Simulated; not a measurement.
Crystal: CuO.

```
CELL_PARAMETERS angstrom
3.17953 0.00000 0.00000
-1.58977 2.75356 0.00000
0.00000 0.00000 4.43149
ATOMIC_POSITIONS crystal
Cu 0.00000 0.00000 0.00000
Cu 0.00000 0.00000 0.50000
O 0.33333 0.66667 0.25000
O 0.66667 0.33333 0.75000
```

Measurements of this composition are mostly on another form, of space group No. 15.

Base run:

| Property | Result |
| --- | --- |
| Program | unnamed code |
| Functional | LDA |
| Potentials or basis | built-in PAW |
| Cutoff | 420 eV (not typed: the program's choice for these potentials) |
| k mesh | 10 × 10 × 6 |
| Occupations | fermi-dirac, width 0.05 eV |
| Spin | no spin polarisation |
| Hubbard terms | Cu d U = 5 eV |

Its results: band gap on the k mesh none (metal or under the smearing width); pressure -7.2 GPa.

**Question.** After a change of settings the same cell gave: band gap on the k mesh none (metal or under the smearing width); pressure -7.9 GPa. Which change was it?
A. hubbard terms from Cu d U = 5 eV to Cu d U = 6 eV
B. hubbard terms from Cu d U = 5 eV to none; hubbard projectors from ortho-atomic (the default) to none
C. hubbard terms from Cu d U = 5 eV to Cu d U = 4 eV

**Answer.** C.

Caveats: the run has no spin polarisation; U without spin polarisation on a metal has little footing; the PAW data sets come from PBE, with cores solved anew for the run's functional, which leaves a small shift of forces and pressure.

Timing: 8 timed runs behind this (inputs of 4 atoms) took 5.8 to 7.2 s of wall time each (median 6.9 s), on 2 threads of Arm Neoverse V2. Launch command: `dft run input.yaml --threads 2 --pin off --max-ram 5632MiB --backend cpu --events-out ev --progress --plain --runs-dir out`. The hosts were shared, so the times are rough. The program was a development build.
